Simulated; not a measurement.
## Calculated electrostatic potentials at the O nuclei for VO2 under strain

Cell: an entry of the Crystallography Open Database (COD), relaxed with PBE at fixed cell and then changed (z compressed by 1 %, ions relaxed).

```yaml
crystal:
  lattice:
    - [5.34887, 0.00000, 0.00000]
    - [0.00000, 4.51700, 0.00000]
    - [-2.29198, 0.00000, 4.81322]
  atoms:
    - { symbol: V, position: [0.24656, 0.00630, 0.23424] }
    - { symbol: V, position: [0.75344, 0.50630, 0.26576] }
    - { symbol: V, position: [0.75344, 0.99370, 0.76576] }
    - { symbol: V, position: [0.24656, 0.49370, 0.73424] }
    - { symbol: O, position: [0.10146, 0.79613, 0.89585] }
    - { symbol: O, position: [0.89854, 0.29613, 0.60415] }
    - { symbol: O, position: [0.89854, 0.20387, 0.10415] }
    - { symbol: O, position: [0.10146, 0.70387, 0.39585] }
    - { symbol: O, position: [0.40078, 0.30301, 0.09753] }
    - { symbol: O, position: [0.59922, 0.80301, 0.40247] }
    - { symbol: O, position: [0.59922, 0.69699, 0.90247] }
    - { symbol: O, position: [0.40078, 0.19699, 0.59753] }
```

Atoms are numbered from 1 in the order listed; like atoms form one site, named after its first atom.

Computed with an electronic-structure code: DFT, PBE, plane waves and PAW, scalar-relativistic, collinear spin, 420 eV cutoff, Γ-centred 8×8×8 k-points, Fermi–Dirac smearing 0.05 eV. Start moments as typed (μB): 1 on each V, none on the rest.

The potential at a nucleus is that of all electrons and the other nuclei. A higher potential binds the core electrons more strongly, so differences between sites of one element are the initial-state part of core-level shifts.

Q: Rank the O sites by the potential at the nucleus, lowest first, and give each against the lowest.
A. atom 9: 3 V at 1.88–1.95 Å
B. atom 5: 3 V at 1.89–1.95 Å

A: A (0.00 V), B (0.16 V).

Semilocal functionals can leave a metal where correlation in the d or f shell opens a gap in the real compound, and that would change the values at and beside V. At this changed cell the PBE pressure is 6 GPa. All moments are parallel here, as the start or the cell imposes; many such compounds order antiparallel, where fields and spin densities carried over to other atoms largely cancel. The magnetic order is the one that the run reached from its start moments, not necessarily the measured one.

Timing: the run behind this (12 atoms in its input) took 3 min of wall time on 4 threads of AMD EPYC 7B13 (Zen 3), with a peak memory of 2.4 GiB. Command: `dft run input.yaml --threads 4 --pin off --max-ram 8192MiB --backend cpu --events-out ev --progress --plain --runs-dir out`. The host was shared, and the program was a development build.
